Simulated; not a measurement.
A crystal relaxed with r2SCAN in a plane-wave code has space group Pmm2 (No. 25) and a = 3.640 Å, b = 6.006 Å, c = 5.922 Å.

| atom | site | x | y | z |
| --- | --- | --- | --- | --- |
| Xx | 1c | 0.5000 | 0.0000 | 0.5707 |
| Xx | 2g | 0.0000 | 0.7526 | 0.9448 |
| O | 2h | 0.5000 | 0.7777 | 0.3771 |
| O | 1a | 0.0000 | 0.0000 | 0.1069 |
| O | 1a | 0.0000 | 0.0000 | 0.6722 |
| O | 2h | 0.5000 | 0.7591 | 0.8359 |
| Sn | 1d | 0.5000 | 0.5000 | 0.5372 |
| O | 1b | 0.0000 | 0.5000 | 0.1121 |
| O | 1b | 0.0000 | 0.5000 | 0.6853 |

r2SCAN gives an indirect gap of 2.44 eV, from Z–U (0.58 of the way from Z) to Γ; the least direct gap is 2.63 eV at Γ. HSE06 gives an indirect gap of 3.56 eV, from Z–U (0.58 of the way from Z) to Γ; the least direct gap is 3.69 eV at Γ. Meshes: r2SCAN 8×4×4, HSE06 4×4×4. r2SCAN's ε∞ is 4.0, 4.3 and 3.7 along x, y and z.

Question: Which element is Xx?
A. Si
B. Ge
C. C
D. Pb

Answer: B. Xx is Ge: a 12-atom cell of SnGe3O8 built on tetragonal HfO2 (relaxed group Pmm2) (no longer in that coordination). Ge is surrounded by 6 O at 1.76–2.14 Å; Ge is surrounded by 6 O at 1.77–2.19 Å; O is surrounded by 1 Ge at 1.76 Å and 1 Sn at 1.92 Å; O is surrounded by 2 Ge at 1.77 Å; O is surrounded by 4 Ge at 1.92–2.19 Å; O is surrounded by 3 Ge at 1.93–2.14 Å and 1 Sn at 2.36 Å; Sn is surrounded by 6 O at 1.92–2.36 Å; O is surrounded by 2 Ge at 1.81 Å (further sites aren't listed).

Spin-unpolarised throughout. Whether this structure exists isn't addressed.

No spin-orbit coupling is included; it can move band edges with weight on the heavy atoms by tenths of an eV.

Where an edge lies off the special points, it is a point of the mesh or the k point where a search put PBE's edge or least direct gap, reused for the other functionals, whose own edges may lie a little apart.

The meshes of the hybrids are coarse, so their gaps aren't converged to the digits shown.

For a response run the program warns that the ground state's bands aren't all converged, so ε∞ carries an extra error.

Run times: 7 timed runs behind this (inputs of 12 atoms) needed 8.2 s to 2.2 min of wall time each (median 61 s), on one NVIDIA H100 GPU, with 2 threads of AMD EPYC 7R13 (Zen 3). Among them: PBE band structure, 8.2 s; r2SCAN single point, 8.8 s; r2SCAN relaxation, 45 s; HSE06 single point, 82 s; PBE relaxation, 2.2 min. The times give a sense of scale, and aren't a controlled comparison. The hosts were shared, and the program was a development build.
